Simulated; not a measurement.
Is this AlNi₂ structure stable?

It was reached by relaxing an invented guess, and it needn't be the stable form of this composition.

Level of theory: DFT PBE, scalar-relativistic, plane waves, PAW. Plane waves to 420 eV, a 12×12×8 mesh through Γ for the 6-atom cell and 0.10 eV Gaussian smearing; no spin polarisation.

Space group C2/m (No. 12). a = 7.683 Å, b = 3.709 Å, c = 5.023 Å, α = 90.00°, β = 102.91°, γ = 90.00°
| atom | site | symmetry | x | y | z |
| --- | --- | --- | --- | --- | --- |
| Al | 4i | m | 0.8446 | 0.5000 | 0.1915 |
| Ni | 4i | m | 0.8278 | 0.5000 | 0.6788 |
| Ni | 2c | 2/m | 0.0000 | 0.0000 | 0.5000 |
| Ni | 2a | 2/m | 0.0000 | 0.0000 | 0.0000 |

Formation energies are uncorrected and refer to the elements' standard structures at the same level.

Question: These tests were run: energy against the elements; phonons at Γ. What do they show?

Answer:

```csv
test,result
energy against the elements,−0.51 eV/atom
phonons at Γ,lowest optical mode 140 cm⁻¹
```

It fails none of these tests. Other phases of the system weren't compared here, so this isn't yet thermodynamic stability. Phonons away from Γ weren't computed.

Trial moments died out on the coarse mesh, so the last step has no spin; another magnetic start might hold. The run for the phonons used a 12×12×8 k mesh and Fermi–Dirac smearing of 0.15 eV.

Wall time of the runs, where recorded: PBE single point (2 runs, 6 atoms), 2.1 to 11 s each; PBE cell relaxation (6 atoms), 35 s; PBE phonon run, 12 min. They ran on 4 threads of Arm Neoverse V2. This isn't a like-for-like benchmark. The hosts were shared, so the times are rough. The program was a development build.
